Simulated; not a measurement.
# Structure optimisation: ruthenium, dhcp

Level of theory: DFT, BLYP, plane waves (420 eV) with PAW, scalar-relativistic. (PAW data from PBE, frozen cores regenerated.)

k-point mesh 13×13×4, Fermi-Dirac smearing 0.1 eV, no spin polarisation. Cell and atoms relax.

Starting structure:

```xyz
4
Lattice="2.6763 0.0000 0.0000 -1.3382 2.3177 0.0000 0.0000 0.0000 8.7408" Properties=species:S:1:pos:R:3 pbc="T T T"
Ru    0.0000    0.0000    0.0000
Ru    0.0000    0.0000    4.3704
Ru    0.0000    1.5452    2.1852
Ru    1.3382    0.7726    6.5556
```

Task: The pressure at the start is 20.8 GPa. By how much does the volume change?

Result: From 13.55 to 14.49 Å³ per atom, 6.9 %. The final cell has a = 2.754 Å, c = 8.830 Å (c/a = 3.207).

Task: How much energy does the relaxation gain?

Result: 60.7 meV per atom.

Path of the relaxation (the plane waves are chosen anew near the end, which can shift the energy a little):

```json
{"step": "0", "E − E(final) (meV/atom)": "60.72", "V (Å³/atom)": "13.555", "P (GPa)": "20.83", "max force (eV/Å)": "0.000"}
{"step": "1", "E − E(final) (meV/atom)": "32.95", "V (Å³/atom)": "15.283", "P (GPa)": "-12.39", "max force (eV/Å)": "0.000"}
{"step": "2", "E − E(final) (meV/atom)": "0.99", "V (Å³/atom)": "14.593", "P (GPa)": "-1.82", "max force (eV/Å)": "0.000"}
{"step": "3", "E − E(final) (meV/atom)": "0.37", "V (Å³/atom)": "14.491", "P (GPa)": "0.01", "max force (eV/Å)": "0.000"}
{"step": "4", "E − E(final) (meV/atom)": "0.00", "V (Å³/atom)": "14.491", "P (GPa)": "0.05", "max force (eV/Å)": "0.000"}
{"step": "5", "E − E(final) (meV/atom)": "0.00", "V (Å³/atom)": "14.494", "P (GPa)": "0.00", "max force (eV/Å)": "0.000"}
{"step": "6", "E − E(final) (meV/atom)": "0.00", "V (Å³/atom)": "14.494", "P (GPa)": "0.00", "max force (eV/Å)": "0.000"}
```

The BLYP relaxation behind this (4 atoms in its input) needed 21 s on 2 threads (processor not recorded). The program was a development build.
